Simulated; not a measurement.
# A strain series on SrTe (CsCl type): uniaxial along [111], other directions held

SrTe, CsCl type, relaxed with r2SCAN, then strained (uniaxial along [111], other directions held; changes of length per length, axes as in the cell below) with the atoms relaxed again within the symmetry that is left. It is cubic, Pm-3m (No. 221); a = 4.079 Å in the conventional setting, 33.93 Å³ an atom. Around Sr lie 8 Te at 3.53 Å; around Te lie 8 Sr at 3.53 Å. (Calculated; spin-unpolarised; the phase may be known or hypothetical.)

```
CELL_PARAMETERS angstrom
4.07897 0.00000 0.00000
0.00000 4.07897 0.00000
0.00000 0.00000 4.07897
ATOMIC_POSITIONS crystal
Sr 0.00000 0.00000 0.00000
Te 0.50000 0.50000 0.50000
```

Gaps are the least over each mesh (PBE 6×6×6, r2SCAN 6×6×6, HSE06 4×4×4 when unstrained) and the special points, which keep their unstrained names; stress is the change from the unstrained cell, compression positive.

```
strain (%)  gap, PBE (eV)  gap, r2SCAN (eV)  gap, HSE06 (eV)  edges, HSE06  stress along the strain, r2SCAN (GPa)  energy rise, r2SCAN (meV/atom)
       0.0          0.472             0.908            1.082             M                                   0.00                             0.0
     +0.66          0.483             0.918            1.092             M                                  -0.27                             0.2
     +2.16          0.509             0.944            1.117             M                                  -0.79                             2.0
```

Problem. Estimate the row for a strain of -3.54 %.

Solution.
```
strain (%)  gap, PBE (eV)  gap, r2SCAN (eV)  gap, HSE06 (eV)  edges, HSE06  stress along the strain, r2SCAN (GPa)  energy rise, r2SCAN (meV/atom)
     -3.54          0.422             0.858            1.036             M                                  +1.99                             6.8
```

Between zero and the nearest strains the slope of the HSE06 gap against strain is +0.013 eV per percent for negative and +0.015 for positive strain.

Spin-orbit coupling is left out, which matters wherever the heavy atoms make up the band edges.

The meshes of the hybrids are coarse, so their gaps aren't converged to the digits shown.

Cost: 15 timed runs behind this (inputs of 2 atoms) took 0.5 s to 1.7 min of wall time each (median 5.1 s), on 2 to 4 threads of Arm Neoverse V1 (where recorded). For example: PBE single point (3 runs), 0.5 to 5.1 s each on 4 threads; PBE band structure, 1.9 s on 2 threads; r2SCAN single point (4 runs), 0.95 to 8.8 s each on 2 to 4 threads; PBE relaxation, 4.2 s on 2 threads; r2SCAN relaxation, 5.1 s on 2 threads; HSE06 single point (4 runs), 8.1 s to 1.7 min each on 2 to 4 threads. Each time covers all that its run computed. Some hosts were shared with other jobs. The program was a development build.
